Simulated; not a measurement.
A free-standing Janus 1T monolayer of BiTeI was relaxed with 4 functionals, cell and atoms free, the symmetry of the start kept (meshes: PBE 6×6×1, r2SCAN 6×6×1, PBEsol 6×6×1, LDA 6×6×1). All values are calculated for a non-magnetic cell, which may be hypothetical.

The r2SCAN result:
```yaml
crystal:
  lattice:
    - [4.40184, 0.00000, 0.00000]
    - [-2.20092, 3.81211, 0.00000]
    - [0.00000, 0.00000, 30.79528]
  atoms:
    - { symbol: Bi, position: [0.00000, 0.00000, 0.29629] }
    - { symbol: Te, position: [0.33333, 0.66667, 0.35123] }
    - { symbol: I, position: [0.66667, 0.33333, 0.22924] }
```
Two periodic directions, a and b.

In-plane lattice: a = 4.402 Å, b = 4.402 Å, γ = 120.0°; thickness between the outer nuclei 3.76 Å. Around Bi lie 3 Te at 3.05 Å and 3 I at 3.27 Å; around Te lie 3 Bi at 3.05 Å; around I lie 3 Bi at 3.27 Å.

(1) Order the functionals by the relaxed area, smallest first.
A. PBEsol
B. r2SCAN
C. LDA
D. PBE

(2) What lattice does PBEsol give?

(3) How does the cell change with LDA?

(4) Held at the r2SCAN cell, what mean stress do LDA and PBE find, and does its sign point to their own minimum?

## Answers

(1) C (5.30 Å²/atom), A (5.42 Å²/atom), B (5.59 Å²/atom), D (5.65 Å²/atom).

(2) a = 4.334 Å; the area differs by -3.1 % from r2SCAN's. Bi is surrounded by 3 Te at 3.03 Å and 3 I at 3.23 Å; Te is surrounded by 3 Bi at 3.03 Å; I is surrounded by 3 Bi at 3.23 Å.

(3) a = 4.286 Å; the area differs by -5.2 % from r2SCAN's. Bi is surrounded by 3 Te at 3.00 Å and 3 I at 3.21 Å; Te is surrounded by 3 Bi at 3.00 Å; I is surrounded by 3 Bi at 3.21 Å.

(4) Yes. LDA -1.60 N/m, and its relaxed area is -5.2 % from r2SCAN's; PBE +0.41 N/m, and its relaxed area is +1.1 % from r2SCAN's. Compression counts positive, so a positive stress asks for a larger cell.

Wall times with 3 atoms in the input: LDA single point, 4.7 s; PBE band structure, 8.1 s; LDA relaxation, 16 s; PBEsol relaxation, 16 s; PBE relaxation, 18 s; r2SCAN relaxation, 42 s. They ran on 4 threads of AMD EPYC 7R43 (Zen 3). Launch command: `dft run input.yaml --threads 4 --pin off --max-ram 5529MiB --backend cpu --events-out ev --progress --plain --runs-dir out`. Each time covers all that its run computed. The hosts were shared, and the program was a development build.
